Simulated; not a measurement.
# ZrH: what a guessed cell relaxes into, part 2 of 2

Where does this trial cell of ZrH go when cell and atoms are let free?

DFT PBE, scalar-relativistic, plane waves, PAW.

## 5. Full relaxation

The end of the coarse run is made exact in the group found at a tolerance of 0.06 Å and reduced to its primitive cell.

input.yaml

```yaml
crystal:
  lattice:
    - [3.1429104085, 0.0, 0.0]
    - [-1.5714552043, 2.7218402556, 0.0]
    - [0.0, 0.0, 3.8163127326]
  atoms:
    - { symbol: Zr, position: [0.0, 0.0, 0.5] }
    - { symbol: H, position: [0.0, 0.0, 0.0] }
basis:
  ecutwfc: 420
kpoints:
  mp_grid: { grid: [24, 24, 14] }
hamiltonian:
  xc: pbe
scf:
  occupations: { method: gaussian, width: 0.1 }
output:
  forces: true
  stress: true
  eigenvalues: true
  write_density: true
  write_potential: true
  elf: true
  volumetric_format: npy
relax:
  adjacent_minimum: "off"
  f_tol: 0.01
  max_steps: 80
  cell: { stress_tol: 0.05 }
```

Launch:

```console
> dft run input.yaml --threads 1 --pin off --max-ram 2560MiB --backend cpu --events-out ev --progress --plain --runs-dir out
```

The log of the run:

```text
Warning: RAYON_NUM_THREADS=1 ignored (pool sized by the plan → 1); use --threads N
Engine: dft, aarch64-unknown-linux-gnu
Pseudopotentials: kind: paw
Pseudopotential: Zr, paw, valence charge 12, recommended cutoff 420 eV (normal), Zr.paw
Pseudopotential: H, paw, valence charge 1, recommended cutoff 420 eV (normal), H.paw
Functional definition: PBE
  parameter kappa = 0.804
  parameter beta = 0.06672455060314922
  exchange = pbe_x(kappa = kappa, mu = beta*pi^2/3)
  correlation = pbe_c(beta = beta)
Crystal: 2 atoms, lattice volume = 32.647 Å³
Basis set: ecut = 420 eV, 625 PW (Γ), exchange–correlation on 48×48×54 points (8 copies of the dense FFT grid, shifted against one another)
Bands: 11, of which v1, the nominal top of the filled ones, is band 7 counted from 1 (6 counted from 0)
Symmetry: 24 space group operations
Space group: P6/mmm (ITA 191), of the structure as read, at distance tolerance 3.2e-5 Å
k-points: 488 of 8064
Non-local potential: Zr, projectors of the file, l = 0: 3, l = 1: 2, l = 2: 2, l = 3: 2
Non-local potential: H, projectors of the file, l = 0: 2, l = 1: 1
PAW form: soft (Blöchl's): semilocal exchange-correlation on the pseudo side does not see the compensation charge
PAW one-centre angular grid: Zr, 590 points (default); XC on 64 Gauss nodes
PAW one-centre angular grid: H, 110 points (default); XC on 64 Gauss nodes
Initial density: superposition of atomic densities (neutral atoms: chi_scale 0, normalization atom), corrected by the library's trained network
Initial wavefunctions: pseudopotential atomic-orbital guess
Functional: x = pbe(κ = 0.804, μ = 0.2195149727645171), c = pbe(β = 0.06672455060314922)
SCF iter   1: F=—  HF=-4198.902749 eV  |F-HF|=—  |Δ(HF+E_count)|=         —  Δρ=8.63e-3  dr2=3.49e-2  ethr=1.77e-3  ⟨swp⟩=5.0  Hψ=28465  notcnv=0
preconditioner: auto → none  [metal: Δε(μ)=0.005 eV  Ē_g=5.611 eV  σ=0.100 eV  W_gap=0.03  n_scr=8 (ndim 8)  ℏωp=14.5 eV  f_vac=0.000  D(μ)=1.47/eV (n_scr^D=20)  sad-step TF]
SCF iter   2: F=—  HF=-4198.894737 eV  |F-HF|=—  |Δ(HF+E_count)|=   8.01e-3  Δρ=4.72e-3  dr2=1.18e-2  ethr=2.69e-4  ⟨swp⟩=1.0  Hψ=9273  notcnv=0
SCF iter   3: F=—  HF=-4198.891339 eV  |F-HF|=—  |Δ(HF+E_count)|=   3.40e-3  Δρ=6.83e-4  dr2=7.73e-5  ethr=9.11e-5  ⟨swp⟩=2.1  Hψ=6658  notcnv=0
SCF iter   4: F=—  HF=-4198.891371 eV  |F-HF|=—  |Δ(HF+E_count)|=   3.17e-5  Δρ=2.49e-4  dr2=2.47e-5  ethr=5.95e-7  ⟨swp⟩=2.0  Hψ=8464  notcnv=0  defer=1
SCF iter   5: F=—  HF=-4198.891364 eV  |F-HF|=—  |Δ(HF+E_count)|=   6.93e-6  Δρ=3.84e-5  dr2=3.77e-7  ethr=1.90e-7  ⟨swp⟩=2.8  Hψ=8336  notcnv=0  defer=2
SCF iter   6: F=-4198.891364 eV  HF=-4198.891364 eV  |F-HF|=3.84e-9  |Δ(HF+E_count)|=   2.45e-7  Δρ=5.42e-6  dr2=4.29e-9  ethr=7.69e-10  ⟨swp⟩=9.6  Hψ=34485  notcnv=0
SCF 1 converged in 6 iterations: F = -4198.891364 eV  dr2 = 4.29e-9
relax step   1: F+E_penalty+E_count = -4198.89136416 eV  Δ(F+E_penalty+E_count) = +0.000e0 eV  max|allowed force component| = 4.111e-33 eV/Å  Δτ_max = 0.0000 Å  P = +0.304 GPa  Ω = 32.647 Å³  (6 SCF iters, dr2 threshold 1.00e-7 eV, accepted)
Crystal: 2 atoms, lattice volume = 33.265 Å³
Basis set: ecut = 420 eV, 661 PW (Γ), exchange–correlation on 48×48×54 points (8 copies of the dense FFT grid, shifted against one another)
Initial density: handed on by an earlier stage of this run
Initial wavefunctions: those handed on with the density
iter 1 solved again at ethr=6.08e-6 eV; its pass at ethr=3.10e-3 eV (dr2=7.90e-4 eV) is discarded
SCF iter   1: F=—  HF=-4198.890870 eV  |F-HF|=—  |Δ(HF+E_count)|=         —  Δρ=1.20e-3  dr2=8.43e-4  ethr=6.08e-6  ⟨swp⟩=1.8  Hψ=35809  notcnv=0
preconditioner: auto → none  [metal: Δε(μ)=0.005 eV  Ē_g=5.497 eV  σ=0.100 eV  W_gap=0.03  n_scr=8 (ndim 8)  ℏωp=14.4 eV  f_vac=0.000  D(μ)=1.64/eV (n_scr^D=20)]
SCF iter   2: F=—  HF=-4198.890696 eV  |F-HF|=—  |Δ(HF+E_count)|=   1.75e-4  Δρ=5.41e-4  dr2=6.32e-5  ethr=6.08e-6  ⟨swp⟩=2.0  Hψ=6483  notcnv=0
SCF iter   3: F=—  HF=-4198.890709 eV  |F-HF|=—  |Δ(HF+E_count)|=   1.32e-5  Δρ=2.16e-4  dr2=1.12e-5  ethr=4.86e-7  ⟨swp⟩=2.6  Hψ=6872  notcnv=0
SCF iter   4: F=-4198.890713 eV  HF=-4198.890713 eV  |F-HF|=1.25e-7  |Δ(HF+E_count)|=   4.25e-6  Δρ=3.28e-5  dr2=1.43e-7  ethr=1.54e-9  ⟨swp⟩=7.5  Hψ=31699  notcnv=0
SCF 2 converged in 4 iterations: F = -4198.890713 eV  dr2 = 1.43e-7
relax step   2: F+E_penalty+E_count = -4198.89071315 eV  Δ(F+E_penalty+E_count) = +6.510e-4 eV  max|allowed force component| = 1.274e-29 eV/Å  Δτ_max = 0.0000 Å  P = -0.555 GPa  Ω = 33.265 Å³  energy of the carried Pulay correction = -3.018e-4 eV  (4 SCF iters, dr2 threshold 2.00e-7 eV, rejected (line search))
Crystal: 2 atoms, lattice volume = 32.871 Å³
iter 1 solved again at ethr=1.14e-6 eV; its pass at ethr=3.10e-3 eV (dr2=1.48e-4 eV) is discarded
SCF iter   1: F=—  HF=-4198.891938 eV  |F-HF|=—  |Δ(HF+E_count)|=         —  Δρ=5.72e-4  dr2=1.80e-4  ethr=1.14e-6  ⟨swp⟩=2.1  Hψ=35840  notcnv=0
preconditioner: auto → none  [metal: Δε(μ)=0.007 eV  Ē_g=5.533 eV  σ=0.100 eV  W_gap=0.04  n_scr=8 (ndim 8)  ℏωp=14.5 eV  f_vac=0.000  D(μ)=1.62/eV (n_scr^D=20)]
SCF iter   2: F=—  HF=-4198.891905 eV  |F-HF|=—  |Δ(HF+E_count)|=   3.33e-5  Δρ=2.79e-4  dr2=1.99e-5  ethr=1.14e-6  ⟨swp⟩=2.0  Hψ=6413  notcnv=0
SCF iter   3: F=—  HF=-4198.891912 eV  |F-HF|=—  |Δ(HF+E_count)|=   7.31e-6  Δρ=8.09e-5  dr2=2.61e-6  ethr=1.53e-7  ⟨swp⟩=2.6  Hψ=8012  notcnv=0
SCF iter   4: F=—  HF=-4198.891912 eV  |F-HF|=—  |Δ(HF+E_count)|=   2.72e-7  Δρ=1.95e-5  dr2=4.57e-8  ethr=2.01e-8  ⟨swp⟩=2.1  Hψ=6456  notcnv=0
SCF iter   5: F=—  HF=-4198.891913 eV  |F-HF|=—  |Δ(HF+E_count)|=   2.05e-7  Δρ=2.72e-6  dr2=1.85e-9  ethr=3.52e-10  ⟨swp⟩=2.1  Hψ=6833  notcnv=0
SCF iter   6: F=-4198.891913 eV  HF=-4198.891913 eV  |F-HF|=4.55e-12  |Δ(HF+E_count)|=  5.82e-11  Δρ=3.20e-7  dr2=1.13e-11  ethr=1.00e-12  ⟨swp⟩=4.6  Hψ=26040  notcnv=0
SCF 3 converged in 6 iterations: F = -4198.891913 eV  dr2 = 1.13e-11
relax step   3: F+E_penalty+E_count = -4198.89191269 eV  Δ(F+E_penalty+E_count) = -5.485e-4 eV  max|allowed force component| = 3.287e-32 eV/Å  Δτ_max = 0.0000 Å  P = +0.049 GPa  Ω = 32.871 Å³  energy of the carried Pulay correction = -1.082e-4 eV  (6 SCF iters, accepted)
Crystal: 2 atoms, lattice volume = 32.887 Å³
iter 1 solved again at ethr=3.17e-8 eV; its pass at ethr=3.10e-3 eV (dr2=4.12e-6 eV) is discarded
SCF iter   1: F=—  HF=-4198.891905 eV  |F-HF|=—  |Δ(HF+E_count)|=         —  Δρ=1.12e-4  dr2=4.78e-6  ethr=3.17e-8  ⟨swp⟩=2.1  Hψ=34074  notcnv=0
preconditioner: auto → none  [metal: Δε(μ)=0.006 eV  Ē_g=5.532 eV  σ=0.100 eV  W_gap=0.04  n_scr=8 (ndim 8)  ℏωp=14.5 eV  f_vac=0.000  D(μ)=1.61/eV (n_scr^D=20)]
SCF iter   2: F=—  HF=-4198.891912 eV  |F-HF|=—  |Δ(HF+E_count)|=   6.31e-6  Δρ=2.56e-5  dr2=1.96e-7  ethr=3.17e-8  ⟨swp⟩=2.0  Hψ=6556  notcnv=0
SCF iter   3: F=-4198.891912 eV  HF=-4198.891912 eV  |F-HF|=5.02e-9  |Δ(HF+E_count)|=   4.21e-8  Δρ=1.13e-5  dr2=2.00e-8  ethr=3.77e-10  ⟨swp⟩=8.6  Hψ=32910  notcnv=0
SCF 4 converged in 3 iterations: F = -4198.891912 eV  dr2 = 2.00e-8
relax step   4: F+E_penalty+E_count = -4198.89191156 eV  Δ(F+E_penalty+E_count) = +1.132e-6 eV  max|allowed force component| = 5.259e-31 eV/Å  Δτ_max = 0.0000 Å  P = -0.000 GPa  Ω = 32.887 Å³  energy of the carried Pulay correction = -1.170e-4 eV  (3 SCF iters, dr2 threshold 4.90e-8 eV, accepted)
Initial wavefunctions: pseudopotential atomic-orbital guess (no wavefunctions were taken with the density)
iter 1 solved again at ethr=2.92e-8 eV; its pass at ethr=3.10e-3 eV (dr2=3.80e-6 eV) is discarded
SCF iter   1: F=—  HF=-4198.892021 eV  |F-HF|=—  |Δ(HF+E_count)|=         —  Δρ=4.59e-5  dr2=3.57e-8  ethr=2.92e-8  ⟨swp⟩=3.2  Hψ=45474  notcnv=0
preconditioner: auto → none  [metal: Δε(μ)=0.006 eV  Ē_g=5.533 eV  σ=0.100 eV  W_gap=0.03  n_scr=8 (ndim 8)  ℏωp=14.5 eV  f_vac=0.000  D(μ)=1.61/eV (n_scr^D=20)]
SCF iter   2: F=—  HF=-4198.892033 eV  |F-HF|=—  |Δ(HF+E_count)|=   1.17e-5  Δρ=2.31e-5  dr2=8.63e-9  ethr=2.75e-10  ⟨swp⟩=2.0  Hψ=8492  notcnv=0
SCF iter   3: F=—  HF=-4198.892034 eV  |F-HF|=—  |Δ(HF+E_count)|=   1.28e-6  Δρ=2.82e-6  dr2=1.71e-9  ethr=6.64e-11  ⟨swp⟩=2.0  Hψ=6597  notcnv=0
SCF iter   4: F=-4198.892034 eV  HF=-4198.892034 eV  |F-HF|=9.55e-11  |Δ(HF+E_count)|=   1.08e-8  Δρ=4.41e-7  dr2=1.93e-11  ethr=1.00e-12  ⟨swp⟩=4.8  Hψ=23995  notcnv=0
SCF 5 converged in 4 iterations: F = -4198.892034 eV  dr2 = 1.93e-11
relax step   5: F+E_penalty+E_count = -4198.89203430 eV  Δ(F+E_penalty+E_count) = -1.227e-4 eV  max|allowed force component| = 4.930e-32 eV/Å  Δτ_max = 0.0000 Å  P = +0.003 GPa  Ω = 32.887 Å³  stress off target by 4.31e-3 GPa  SCF on the basis re-selected at this cell (its energy is not comparable with the rows above)  (4 SCF iters)
basis re-selected at this cell: Δ(F+E_penalty+E_count) = -1.227e-4 eV, ΔP = +0.003 GPa vs the last step (what re-selecting the basis moved, of the pressure what is left beyond the Pulay correction that the steps carried, after the strain that the cell walked since its last selection, with what the two solves' SCF thresholds leave and, on support functions, any second-order correction that the steps lacked; it is no measure of the basis error at this ecutwfc). This SCF's stress stands 4.31e-3 GPa from its target on what of the cell is left free (relax.cell.stress_tol is 5.00e-2 GPa) and its largest allowed force component is 4.93e-32 eV/Å (relax.f_tol is 1.00e-2 eV/Å): within both
SCF converged after 4 iterations
Free energy (F): -4198.892034 eV
Harris-Foulkes:  -4198.892034 eV  (|F-HF|=9.55e-11)
Internal energy: -4198.883979 eV  (E = F + TS)
E sigma→0 (E₀):  -4198.888006 eV
Entropy (-TS):   -0.008056 eV (-4.028 meV/atom)
Fermi energy:    9.160166 eV
--- Per-component energies (eV) ---
  E_band       = -150.655944
  E_kinetic    = 345.975528
  E_local      = -825.826599  (includes V_loc(G=0)·N_el)
  E_nonlocal   = 82.183380
  E_hartree    = 264.801329
  E_xc         = -169.795643
  E_vxc        = -201.390910  (∫ρ·V_xc dr)
  E_paw        = -2954.655153  (= ΣΔE_a)
  E_vpaw       = -81.198755  (= ΣTr[D̂ρ^β])
  E_aug_tail   = -0.001236  (compensation charges beyond the density's cutoff)
  E_ewald      = -941.565586
  E_smearing   = -0.008056  (= −TS)
  E_closure    = 0.000000  (closes the sum)
  Σ components = -4198.892034   (vs F -4198.892034, Δ=0.00e0)
--- Forces (eV/Å), atoms counted from 1 ---
  atom   1  Zr    -0.00000000    -0.00000000     0.00000000
  atom   2  H      0.00000000     0.00000000     0.00000000
  max |Σ_I F_I| component: 9.86e-32 eV/Å
--- Stress (GPa, compression-positive) ---
        0.004311      -0.000000       0.000000
        0.000000       0.004311       0.000000
        0.000000       0.000000      -0.000602
  P = ⅓ Tr σ = 0.0027 GPa (0.027 kbar)
--- Band table (eV; the first three rows and the last of 488) ---
  k-point 0: bands = ["-39.6990", "-17.6722", "-17.2988", "-17.2988", "2.6745", "6.1586", "10.3854", "10.3854", "13.2295", "13.2295", "15.6659"]
  k-point 1: bands = ["-39.6986", "-17.6810", "-17.2985", "-17.2985", "2.7638", "6.1732", "10.3906", "10.3906", "13.1944", "13.1944", "15.4360"]
  k-point 2: bands = ["-39.6975", "-17.7057", "-17.2978", "-17.2978", "3.0250", "6.2122", "10.4054", "10.4054", "13.0985", "13.0985", "14.8559"]
  k-point 487: bands = ["-39.5672", "-17.8667", "-17.8667", "-17.6963", "7.9367", "8.8460", "8.8460", "9.7158", "9.7158", "12.5328", "17.8742"]
--- Relaxed structure (4 steps of the walk, 3 accepted, 1 SCFs on fresh bases) ---
  F+E_penalty+E_count = -4198.89203430 eV   max|allowed force component| = 4.930e-32 eV/Å   (the final SCF, on the basis selected at the relaxed cell)
  cell:  # Å, volume = 32.8873 Å³
    - [3.1573258492900513, 2.899989752846608e-11, 0.0]
    - [-1.5786629246701402, 2.734324393495962, 0.0]
    - [0.0, 0.0, 3.8094175178091225]
  atoms:
    - { symbol: Zr, position: [-4.709280385970634e-38, -1.4395828317179393e-38, 0.4999999999999999] }
    - { symbol: H, position: [4.709280385970634e-38, 1.4395828317179393e-38, 0.0] }
```

Run time: 41 s. Hardware: 1 thread of Arm Neoverse V2, shared host; peak memory 0.48 GiB.

Step by step:

```csv
step,energy from step 1 (eV/cell),largest force component (eV/Å),pressure (GPa),volume (Å³)
1,0.0000,0.0000,0.30,32.65
2,0.0007,0.0000,-0.56,33.27
3,-0.0005,0.0000,0.05,32.87
4,-0.0005,0.0000,0.00,32.89
5,-0.0007,0.0000,0.00,32.89
```

Step 1 is the start. Step 5 repeats the geometry before it on a plane-wave basis chosen anew for that cell, so its energy need not be comparable with the rows above. Step 2 was tried and not accepted.

|  | before | after | change |
| --- | --- | --- | --- |
| a (Å) | 3.143 | 3.157 | +0.5 % |
| b (Å) | 3.143 | 3.157 | +0.5 % |
| c (Å) | 3.816 | 3.809 | -0.2 % |
| volume (Å³/atom) | 16.32 | 16.44 | +0.7 % |
| shortest distance (Å) | 1.908 | 1.905 | -0.2 % |
| space group (0.01 Å) | P6/mmm | P6/mmm | same |

Forces and stress were held to the start's 24 operations: a distortion of lower symmetry was not tested.

Density in a lattice plane of the grid's cell (edges 3.16 and 3.81 Å, at 0.000 of the third edge), which holds Zr and H.

Ten even steps from ' ' (0.05 e/Å³) to '@' (4.23 e/Å³):
```
--::....                          ....::
......                              ....
....                                  ..
..                                      
......                              ....
==----::..                      ..::----
%%##**==::..                  ..::==**##
@@@@%%**==::..              ..::==**%%@@
%%%%@@%%**--..              ..--**%%@@%%
**##@@%%**--..              ..--**%%@@##
%%%%@@%%**--..              ..--**%%@@%%
@@@@%%**==::..              ..::==**%%@@
%%##**==::..                  ..::==**##
==----::..                      ..::----
......                              ....
..                                      
....                                  ..
......                              ....
--::....                          ....::
==--::..                          ..::--
```
Columns run along the first of these edges and rows up along the second, over one cell in 20 and 20 even steps from the bottom left corner. Atoms in the plane (fractional): Zr at (1.00, 0.50), H at (0.00, 0.00).

ELF in the same plane.

Ten even steps from ' ' (0.00) to '@' (1.00):
```
@@@@@@@@@@##++--..........--++##@@@@@@@@
@@@@@@@@##**--::..........::--**##@@@@@@
##****++==::..................::==++****
--::::......  ..............  ......::::
====--::..      ....::....      ..::--==
####**++--........::::::........--++**##
%%%%%%##++--......::::::......--++##%%%%
**########++--::::::--::::::--++########
..--++######==::::::--::::::==######++--
  ..==######++--::::--::::--++######==..
..--++######==::::::--::::::==######++--
**########++--::::::--::::::--++########
%%%%%%##++--......::::::......--++##%%%%
####**++--........::::::........--++**##
====--::..      ....::....      ..::--==
--::::......  ..............  ......::::
##****++==::..................::==++****
@@@@@@@@##**--::..........::--**##@@@@@@
@@@@@@@@@@##++--..........--++##@@@@@@@@
@@@@@@@@@@%%++--::......::--++%%@@@@@@@@
```
Columns run along the first of these edges and rows up along the second, over one cell in 20 and 20 even steps from the bottom left corner. Atoms in the plane (fractional): Zr at (1.00, 0.50), H at (0.00, 0.00).

Both are smooth fields of the valence electrons: close to the nuclei they are not physical.

Maxima of ELF outside the ion cores: 1.00 at H; 0.64 between the atoms, 1.7 Å from Zr.

## 6. Changed: ecutwfc 800 eV, xc r2scan

input.yaml: that of step 5 with these lines changed.

```diff
@@ -9,3 +9,3 @@
 basis:
-  ecutwfc: 420
+  ecutwfc: "800 eV"
 kpoints:
@@ -13,3 +13,3 @@
 hamiltonian:
-  xc: pbe
+  xc: r2scan
 scf:
@@ -18,8 +18,4 @@
   forces: true
+  eigenvalues: true
   stress: true
-  eigenvalues: true
-  write_density: true
-  write_potential: true
-  elf: true
-  volumetric_format: npy
 relax:
```

Launch:

```console
> dft run input.yaml --threads 1 --pin off --max-ram 2560MiB --backend cpu --events-out ev --progress --plain --runs-dir out
```

The log of the run, cut to the lines that bear on the results:

```text
Warning: RAYON_NUM_THREADS=1 ignored (pool sized by the plan → 1); use --threads N
[...]
[... 1 set-up line as earlier in the session ...]
Pseudopotential: Zr, paw, valence charge 12, recommended cutoff 500 eV (meta_gga), Zr.paw
Pseudopotential: H, paw, valence charge 1, recommended cutoff 500 eV (meta_gga), H.paw
Functional definition: r2SCAN
[...]
Crystal: 2 atoms, lattice volume = 32.647 Å³
Basis set: ecut = 800 eV, 1691 PW (Γ), exchange–correlation on 120×120×144 points (64 copies of the dense FFT grid, shifted against one another)
Bands: 11, of which v1, the nominal top of the filled ones, is band 7 counted from 1 (6 counted from 0)
[... 2 set-up lines as earlier in the session ...]
k-points: 488 of 8064
[...]
  atom   2  H      0.00000000     0.00000000     0.00000000
[...]
--- Stress (GPa, compression-positive) ---
        0.003576      -0.000000       0.000000
       -0.000000       0.003576       0.000000
        0.000000       0.000000       0.007362
  P = ⅓ Tr σ = 0.0048 GPa (0.048 kbar)
--- Band table (eV; the first three rows and the last of 488) ---
  k-point 0: bands = ["-41.4221", "-18.7010", "-18.3106", "-18.3106", "2.2590", "5.8305", "10.4769", "10.4769", "13.5262", "13.5262", "16.1399"]
[...]
--- Relaxed structure (4 steps of the walk, 3 accepted, 1 SCFs on fresh bases) ---
  F+E_penalty+E_count = -4210.20029272 eV   max|allowed force component| = 4.109e-33 eV/Å   (the final SCF, on the basis selected at the relaxed cell)
  cell:  # Å, volume = 33.0996 Å³
    - [3.1713962777857345, 2.9129133363399026e-11, 0.0]
    - [-1.585698138918094, 2.746509742015292, 0.0]
    - [0.0, 0.0, 3.8000639651918138]
  atoms:
    - { symbol: Zr, position: [-3.4147636186406306e-37, -1.8426660246266768e-37, 0.5] }
    - { symbol: H, position: [3.4147636186406306e-37, 1.8426660246266768e-37, 0.0] }
```

It took 3.3 min on 1 thread of Arm Neoverse V2, shared host; peak memory 0.87 GiB.

| run | ending | energy change | pressure (GPa) | gap (eV) | force (eV/Å) | cycles | time |
| --- | --- | --- | --- | --- | --- | --- | --- |
| step 5 | converged | - | 0.0 | 0.00 | 0.00 | - | 41 s |
| variant | converged | not comparable | 0.0 | 0.00 | 0.00 | - | 3.3 min |

A change of functional puts the total energy on another scale; the final volume goes from 32.89 to 33.10 Å³. The cutoff changed too.

## 7. What came out

This closing draws on all 2 parts. Changes of volume or cell count from the first structure of part 1.

| quantity | value |
| --- | --- |
| symmetry at the end (tolerance 0.05 Å) | space group P6/mmm (No. 191) |
| conventional cell | a = 3.157 Å, b = 3.157 Å, c = 3.809 Å, α = 90.00°, β = 90.00°, γ = 120.00° |
| volume | 16.44 Å³/atom |
| energy over the elements (uncorrected; H, N, O, F and Cl as molecules) | +0.41 eV/atom |
| gap on the mesh | none (metal) |

What this shows: The space group P6/mmm (No. 191) is kept, and the volume per atom grows by 15.9 % from the first guess. With a positive formation energy it can't be a ground state. No finished test with a distortion of lower symmetry is shown, so the end may be a saddle point. Other magnetic orders were not searched.
